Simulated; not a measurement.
**RaCl2 (CdI2 type): a single-point run**

Wanted: a converged single-point run for RaCl2 (CdI2 type), and a check of what comes out. The structure is shown as the input types it.

Method: DFT PBEsol, scalar-relativistic, plane waves, PAW.

6 further runs of the same task are left out: 1 that didn't finish, 5 set aside as unsound or not needed.

### 1 Starting point

The structure is trigonal, space group P-3m1 (No. 164). Conventional cell: a = 4.898 Å, b = 4.898 Å, c = 8.247 Å, α = 90.00°, β = 90.00°, γ = 120.00°. Ra (site symmetry -3m) is surrounded by 6 Cl at 3.13 Å. Cl (site symmetry 3m) has 3 Ra at 3.13 Å as nearest neighbours.

Coordinates:

```cif
data_structure
_symmetry_space_group_name_H-M 'P 1'
_symmetry_Int_Tables_number 1
_cell_length_a 4.8984
_cell_length_b 4.8984
_cell_length_c 8.2474
_cell_angle_alpha 90.000
_cell_angle_beta 90.000
_cell_angle_gamma 120.000
_cell_volume 171.38
loop_
_atom_site_label
_atom_site_type_symbol
_atom_site_fract_x
_atom_site_fract_y
_atom_site_fract_z
_atom_site_occupancy
Ra1 Ra 0.00000 0.00000 0.00000 1
Cl1 Cl 0.33333 0.66667 0.16250 1
Cl2 Cl 0.66667 0.33333 0.83750 1
```

### 2 The calculation

Contents of input.yaml:

```yaml
crystal:
  lattice:
    - [4.898405361425, -1.077349725879e-10, 0.0]
    - [-2.449202680619, 4.242143481082, 0.0]
    - [0.0, 0.0, 8.2474136045]
  atoms:
    - { symbol: Ra, position: [0.0, 0.0, 0.0] }
    - { symbol: Cl, position: [0.3333333333333, 0.6666666666667, 0.1624995677] }
    - { symbol: Cl, position: [0.6666666666667, 0.3333333333333, 0.8375004323] }
basis:
  ecutwfc: 600
  ecutrho_ratio: 2
kpoints:
  mp_grid: { grid: [6, 6, 4] }
hamiltonian:
  xc: pbesol
scf:
  occupations: { method: gaussian, width: 0.05 }
  max_iter: 80
output:
  forces: true
  stress: true
```

Run with:

```console
$ dft run input.yaml --threads 4 --pin off --max-ram 4096MiB --backend cpu --events-out ev --progress --plain --runs-dir out
```

Q: Will this input give a usable result? If not, why, and what should change?

The program finished normally, with warnings (cutoff below recommended). Its log warns: «basis.ecutrho_ratio = 2 (ecutrho = 1200 eV) is below the records' recommended 2700 eV»

In the input, basis.ecutrho_ratio is 2. The density grid can't hold the products of the orbitals.

To check: set basis.ecutrho_ratio to 5.

Cost: of two timed runs behind this (inputs of 3 atoms), the shorter took 3.7 s of wall time and the longer 15 s, on 4 threads of Arm Neoverse V1. Of these: PBEsol single point, 15 s. The hosts were shared, and the program was a development build.
